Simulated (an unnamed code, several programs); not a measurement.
TlF in the zincblende structure, relaxed with PBE in the unnamed code (plane waves, PAW): space group F-43m (No. 216), cubic; a = 6.158 Å in the conventional setting, 29.19 Å³ an atom. Around Tl lie 4 F at 2.67 Å; around F lie 4 Tl at 2.67 Å. The cell was then scaled with its shape and fractional coordinates held. Values at 0 K without nuclear motion; spin polarisation is off, and the phase may be a hypothetical one.

```csv
V (Å³/atom),E (meV/atom)
27.434,8.24
29.185,0.00
30.061,1.59
30.936,6.10
```

Question: Pass a cubic E = c₀ + c₁u + c₂u² + c₃u³, with u = V − 29.404 Å³, through these points.

Answer: c₀ = 0.09, c₁ = +0.893, c₂ = 2.231, c₃ = -0.1643 (meV and Å³).

Question: Where is the minimum, and what bulk modulus follows?

Answer: dE/du = 0 at u = -0.196, so V₀ = 29.21 Å³. B = V₀ d²E/dV² = 29.21 × (2c₂ + 6c₃u) = 29.21 × 4.654 = 136 meV/Å³, and 1 meV/Å³ is 0.16022 GPa: 22 GPa. A third-order Birch-Murnaghan fit to all five points gives 29.21 Å³ and 22 GPa.

Question: Predict the energy and the pressure at the withheld volume, 28.310 Å³.

Answer: With u = -1.094: E ≈ 2.00 meV and P = −dE/dV ≈ +0.73 GPa. The run gives 1.98 meV and, from its stress, +0.73 GPa.

Timing: 5 of the runs behind this (PBE single point; inputs of 2 atoms) took 0.59 to 0.69 s of wall time each (median 0.61 s), on 2 threads of Arm Neoverse V2. Launch command: `dft run input.yaml --threads 2 --pin off --max-ram 2764MiB --backend cpu --events-out ev --progress --plain --runs-dir out`. The hosts were shared, so the times are rough. The unnamed code was a development build.
